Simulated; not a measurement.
The elements of this relaxed trial crystal are hidden behind letters.

```
lattice vectors (Å)
   4.9717    0.0000    0.0000
  -1.1282    4.9485    0.0000
  -2.4835   -0.6068    4.4205
fractional positions
X 0.8941 0.5462 0.4390
X 0.0809 0.0663 0.0293
Z 0.0889 0.0848 0.5340
Z 0.5585 0.6770 0.7517
Z 0.5976 0.2675 0.8408
Z 0.2800 0.6081 0.1552
```

Theory: DFT PBE, scalar-relativistic, plane waves, PAW. Cutoff 420 eV, Γ-centred 10×8×8 mesh (6-atom cell), Gaussian smearing of 0.10 eV, no spin polarisation.

| Property | Result |
| --- | --- |
| Space group | P1 (No. 1) |
| Conventional cell | a = 4.972 Å, b = 5.075 Å, c = 5.107 Å, α = 90.4°, β = 119.1°, γ = 102.8° |
| Volume per atom | 18.13 Å³ |
| Density | 4.68 g/cm³ |
| Energy over the elements | −0.78 eV/atom |
| Gap on the 10×8×8 mesh of the 6-atom cell | 0 eV (a metal) |

Energies are uncorrected and count from the elements' standard states at the same level.

Question: X is a d-block element of period 5 and Z is a p-block element of period 3. Which elements are they?

Answer: X = Zr, Z = P, so the formula is ZrP2. Density times volume gives a mean mass of 4.68 × 18.13/1.6605 = 51.1 u per atom, and this set has 51.1 u. Zr on its first site has 7 P at 2.64–2.97 Å and 3 P at 3.17–3.23 Å; around Zr on its second site lie 6 P at 2.55–2.69 Å and 1 P at 3.13 Å; P on its first site has 1 P at 2.19 Å and 4 Zr at 2.55–2.69 Å; 3 more sites not described. Other sets within the hints have nearly the same mass, so mass alone doesn't settle it; this one was computed.

This cell was reached by moving the atoms of another relaxed cell at random and relaxing again, last within the group found; it had no such test of its own.

Wall times with 6 atoms in the input, where recorded: PBE single point (2 runs), 8 to 37 s each; PBE cell relaxation (2 runs), 1.8 to 15 min each. They ran on one thread of Arm Neoverse V2. Launch command: `dft run input.yaml --threads 1 --pin off --max-ram 2560MiB --backend cpu --events-out ev --progress --plain --runs-dir out`. The times give a sense of scale, and aren't a controlled comparison. The hosts were shared, so the times are rough. The program was a development build.
